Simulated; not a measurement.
**NaPt₃: reading a single point**

```
Pt Na
1.0
     3.93612    0.02505    0.09526
     0.02505    4.09018   -0.00338
     0.09526   -0.00338    3.94849
Pt Na
3 1
Direct
  0.03147 0.50428 0.44790
  0.55493 0.02434 0.52337
  0.53380 0.54142 0.97055
  0.96858 0.99583 0.00260
```

Method: PBE, no spin polarisation; PAW, plane waves to 420 eV, 5×5×5 (shifted by 0.5, 0, 0 steps) mesh, fermi-dirac occupations (width 0.1 eV), atoms fixed.

Forces: The largest is on Na4: 2.29 eV/Å, components (2.10, 0.80, -0.43). It makes 150° with the line to a nearest neighbour, Pt3 at 2.55 Å, pointing away from it.
Stress: The pressure is 4.6 GPa (compression positive), so with the atoms held at these fractions the cell would first expand; the forces are large, so a full relaxation may end otherwise. The principal stresses 1.7, 2.6, 9.5 GPa differ, so its shape would change too.
Electronic structure: It is a metal, with about 3.1 states/eV a cell as the mean within 0.25 eV of the Fermi level, mostly Pt d (90 %).
Formation energy: 0.08 eV an atom against the elements' usual phases (free molecules for gases, crystals otherwise, with no correction for O₂ or N₂), so at this geometry it isn't bound against them. Relaxing would lower it.

Origin: a cell with some sites substituted, so it need not be a known compound. Caveats: the k mesh is coarse if the cell is a metal; atoms or cell far from equilibrium.

Cost: the run behind this (4 atoms in its input) took 31 s (wall time) on 2 threads (processor not recorded). The program was a development build.
